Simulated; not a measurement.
A relaxed cell of Sn3GeSe4 is given with its symmetry left out. The cell was found from a structure generator's guess, not taken from experiment.

These are results of an electronic-structure code, DFT PBE, scalar-relativistic, plane waves, PAW, not measurements. Cutoff 420 eV, Γ-centred mesh, Gaussian smearing, no spin polarisation.

```
Sn Ge Se
1.0
     5.97161    0.00000    0.00000
     0.00000    5.97161    0.00000
     0.00000    0.00000    5.97161
Sn Ge Se
3 1 4
Direct
  0.50000 0.00000 0.50000
  0.00000 0.50000 0.50000
  0.50000 0.50000 0.00000
  0.00000 0.00000 0.00000
  0.50000 0.50000 0.50000
  0.00000 0.50000 0.00000
  0.50000 0.00000 0.00000
  0.00000 0.00000 0.50000
```

Formation energies are uncorrected and refer to the elements' standard structures at the same level. The references include grey tin.

Question: Find its symmetry and describe it.

Answer: Pm-3m (No. 221), with Sn and Ge ordered on rock salt sites. Conventional cell: a = 5.972 Å. Around Sn lie 6 Se at 2.99 Å; Ge has 6 Se at 2.99 Å; Se on a site of symmetry m-3m has 6 Sn at 2.99 Å; Se on a site of symmetry 4/mmm is surrounded by 2 Ge at 2.99 Å and 4 Sn at 2.99 Å.

Question: What is its formation energy per atom?

Answer: −0.35 eV/atom.

Question: Is it a metal?

Answer: There is no gap on the 6×6×6 mesh, but valence and conduction bands meet within 0.015 eV, so at this level it has a zero gap rather than a metal's Fermi surface.

The last run used a 6×6×6 mesh for its 8-atom cell and Gaussian smearing of 0.10 eV. The zero gap may come from the functional, which often closes small gaps. The reference form of Se is held partly by dispersion forces, which this level lacks. Symmetry constrained the relaxation, so the result can be a saddle point. Another cell of Sn3GeSe4 relaxed alike, in Pm, lies 19 meV/atom lower, so this cell isn't the stable form at this level.

Wall time of the runs with 8 atoms in the input, where recorded: PBE single point, 5.7 s; PBE cell relaxation (3 runs), 23 s to 6 min each. They ran on one thread of Intel Xeon 6975P-C (Granite Rapids). Launch command: `dft run input.yaml --threads 1 --pin off --max-ram 2560MiB --backend cpu --events-out ev --progress --plain --runs-dir out`. Each time covers all that its run computed. The hosts were shared, so the times are rough. The program was a development build.
